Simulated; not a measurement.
**Calculated quadrupolar parameters for AlP under strain**

The cell is a structure deposited in the COD, relaxed with PBE at fixed cell and then changed (z stretched by 3 %, ions relaxed).

```xyz
2
Lattice="0.0000 2.7100 2.7913 2.7100 0.0000 2.7913 2.7100 2.7100 0.0000" Properties=species:S:1:pos:R:3 pbc="T T T"
Al    0.0000    0.0000    0.0000
P     1.3550    1.3550    1.3957
```

Atoms are numbered from 1 in the order listed; like atoms form one site, named after its first atom.

All values are calculated (DFT, PBE, plane waves and PAW, scalar-relativistic, 420 eV cutoff, Γ-centred 14×14×14 k-points, Fermi–Dirac smearing 0.02 eV), not measured.

V_zz is the principal component of the electric field gradient with the largest magnitude, η = (V_xx − V_yy)/V_zz and C_Q = eQV_zz/h. Directions are in the Cartesian axes of the cell vectors above, for the atom listed; none is given where the gradient is under 0.02 or η is above 0.95.

**Question.** Which values are expected at the nuclei?

**Answer.** 

```
site  first atom     first shell  V_zz (10²¹ V/m²)     η  direction of V_zz (x, y, z)
  Al           1   4 P at 2.37 Å             -0.25  0.00               0.00 0.00 1.00
   P           2  4 Al at 2.37 Å              0.38  0.00               0.00 0.00 1.00
```

An axis of threefold or higher order runs through Al and P, so V_zz lies along it and η is zero.

Cost: the run behind this (2 atoms in its input) took 17 s of wall time on one thread of Intel Xeon Platinum 8259CL (Skylake/Cascade Lake), with a peak memory of 0.51 GiB. Command: `dft run input.yaml --threads 1 --pin off --max-ram 3072MiB --backend cpu --events-out ev --progress --plain --runs-dir out`. The host was shared, so the time is rough. The program was a development build.
